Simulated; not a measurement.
Settings compared: InTeCl

The command:

```bash
dft run input.yaml --threads 1 --pin off --max-ram 2560MiB --backend cpu --events-out ev --progress --plain --runs-dir out
```

input.yaml:

```yaml
crystal:
  lattice:
    - [4.345832, 0.0, 0.0]
    - [0.0, 4.345832, 0.0]
    - [0.0, 0.0, 7.660989]
  atoms:
    - { symbol: In, position: [0.0, 0.5, 0.205] }
    - { symbol: In, position: [0.5, 0.0, 0.795] }
    - { symbol: Cl, position: [0.0, 0.5, 0.65] }
    - { symbol: Cl, position: [0.5, 0.0, 0.35] }
    - { symbol: Te, position: [0.5, 0.5, 0.0] }
    - { symbol: Te, position: [0.0, 0.0, 0.0] }
  symmetry: { tolerance: 0.0003 }
kpoints:
  mp_grid: { grid: [4, 4, 3], shift: [0, 0, 0] }
magnetization:
  spin_polarized: false
scf:
  occupations: { method: gaussian, width: 0.0123 }
hamiltonian:
  pseudopotentials: { kind: paw }
  xc: pbe
basis:
  ecutwfc: 420
output:
  forces: true
  stress: true
  eigenvalues: true
```

Origin of the cell: a known structure type with other elements, at an estimated volume, so it need not be a known compound.

Output of this run (shortened):

```
SCF iter   1: F=—  HF=-27312.074122 eV  Δρ=9.04e-3  dr2=6.14e-1  defer=1
SCF iter   2: F=—  HF=-27312.022365 eV  Δρ=6.81e-3  dr2=2.99e-1  defer=37
SCF iter   3: F=—  HF=-27312.004591 eV  Δρ=6.35e-3  dr2=2.42e-1  defer=26
SCF iter   4: F=—  HF=-27311.965351 eV  Δρ=2.76e-3  dr2=3.04e-2  defer=26
SCF iter   5: F=—  HF=-27311.963599 eV  Δρ=1.16e-3  dr2=2.99e-3  defer=26
SCF iter   6: F=—  HF=-27311.962986 eV  Δρ=4.07e-4  dr2=4.38e-4  defer=30
SCF iter   7: F=—  HF=-27311.963073 eV  Δρ=2.11e-4  dr2=1.69e-4  defer=18
SCF iter   8: F=—  HF=-27311.963032 eV  Δρ=1.35e-4  dr2=6.95e-5  defer=18
SCF iter   9: F=—  HF=-27311.962967 eV  Δρ=4.96e-5  dr2=6.25e-6  defer=18
SCF iter  10: F=—  HF=-27311.962967 eV  Δρ=1.76e-5  dr2=5.24e-7  defer=18
SCF iter  11: F=-27311.962966 eV  HF=-27311.962967 eV  Δρ=6.25e-6  dr2=7.88e-8
SCF 1 converged in 11 iterations: F = -27311.962966 eV  dr2 = 7.88e-8
SCF converged after 11 iterations
Free energy (F): -27311.962966 eV
Harris-Foulkes:  -27311.962967 eV  (|F-HF|=2.25e-8)
Internal energy: -27311.962318 eV  (E = F + TS)
E sigma→0 (E₀):  -27311.962642 eV
Entropy (-TS):   -0.000649 eV (-0.108 meV/atom)
Fermi energy:    9.300235 eV
--- Per-component energies (eV) ---
  E_band       = -569.781459
  E_kinetic    = 1185.267832
  E_local      = -7095.817944  (includes V_loc(G=0)·N_el)
  E_nonlocal   = 172.503702
  E_hartree    = 3591.483482
  E_xc         = -902.507714
  E_vxc        = -662.589758  (∫ρ·V_xc dr)
  E_paw        = -18948.586492  (= ΣΔE_a)
  E_vpaw       = -1352.117835  (= ΣTr[D̂ρ^β])
  E_aug_tail   = -0.000130  (compensation charges beyond the density's cutoff)
  E_ewald      = -5314.305054
  E_smearing   = -0.000649  (= −TS)
  Σ components = -27311.962966   (vs F -27311.962966, Δ=0.00e0)
--- Forces (eV/Å), atoms counted from 1 ---
  atom   1  In     0.000000     0.000000     6.168205
  atom   2  In     0.000000     0.000000    -6.168205
  atom   3  Cl     0.000000     0.000000    -0.211698
  atom   4  Cl     0.000000     0.000000     0.211698
  atom   5  Te     0.000000     0.000000     0.000000
  atom   6  Te     0.000000     0.000000     0.000000
  max |Σ_I F_I| component: 8.88e-16 eV/Å
--- Stress (GPa, compression-positive) ---
       23.495775       0.000000       0.000000
        0.000000      23.495775       0.000000
        0.000000       0.000000      20.145875
  P = ⅓ Tr σ = 22.3791 GPa (223.791 kbar)
```

The same input was run again with these changes:

1. `hamiltonian.xc` pbe → pbesol
2. `hamiltonian.dispersion` default → d4; `basis.xc_grid` default → 4
3. `accuracy` default → low
4. `scf.algorithm` default → direct_min

| run | end | SCF iterations | P (GPa) | max force component (eV/Å) | moment (μB) | ΔE(σ→0) (meV/atom) |
| --- | --- | --- | --- | --- | --- | --- |
| base | converged | 11 | 22.38 | 6.168 | – | 0 |
| 1 | converged | 11 | 18.63 | 5.830 | – | – |
| 2 | converged | 11 | 19.96 | 6.157 | – | – |
| 3 | converged | 11 | 22.38 | 6.168 | – | 0.00 |
| 4 | converged | 6 | 22.38 | 6.168 | – | 0.00 |

Energies are compared only where functional, datasets, charge and starting cell are the same.

Caveats of the base run: no spin, though holes on the anions or broken bonds may carry moments; no spin-orbit coupling, though heavy elements are present; the given cell is far from equilibrium, with atoms too close or a volume far off; the k mesh is coarse if the cell is a metal.

The base run took 5.5 s on 1 thread of Arm Neoverse V2 (shared host), peak memory 0.41 GiB, from the program's own first density.
